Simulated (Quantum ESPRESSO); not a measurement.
The system is TiS.

```
Ti S
1.0
     3.24761    0.00000    0.00000
     0.00000    3.24761    0.00000
     0.00000    0.00000    3.24761
Ti S
1 1
Cartesian
  0.0000 0.0000 0.0000
  1.6238 1.6238 1.6238
```

The cell comes from a database or a generator and needn't be the stable form of this composition.

Alike in all runs: program Quantum ESPRESSO 7.5; functional PBE; potentials or basis GBRV 1.5 PBE; cutoff 612 eV; density cutoff 4898 eV; k mesh 6 × 6 × 6; occupations gaussian, width 0.05 eV; hubbard terms Ti d U = 2 eV.

Only the start or the spin constraint differs. Which run ends lowest in energy?
A. no spin polarisation; state nm; occupations crystal field
B. collinear spin, zero start; state nm spin; fixed moment 0; occupations crystal field
C. collinear spin, ferromagnetic start of up to 2 μB; state fm; occupations crystal field

C.

| start | free energy over the lowest (meV/atom) | net moment (μB) | site or absolute moments (μB) | gap |
| --- | --- | --- | --- | --- |
| collinear spin, zero start; state nm spin; fixed moment 0; occupations crystal field | 12.7 | 0.00 | - | - |
| no spin polarisation; state nm; occupations crystal field | 12.7 | - | - | - |
| collinear spin, ferromagnetic start of up to 2 μB; state fm; occupations crystal field | 0.0 | 1.92 | Ti +1.59; S -0.02 | none (metal or under the smearing width) |

Allowing spin polarisation gains 13 meV/atom. Runs with fixed or held moments lie higher by the price of the constraint. A still lower state may exist.

Caveats: the total moment is fixed, so each spin has its own Fermi level (some runs).

Cost: 3 timed runs behind this (PBE+U single point; inputs of 2 atoms) took 20 to 42 s of wall time each, on 2 MPI ranks of Arm Neoverse V1. The hosts were shared with other jobs.
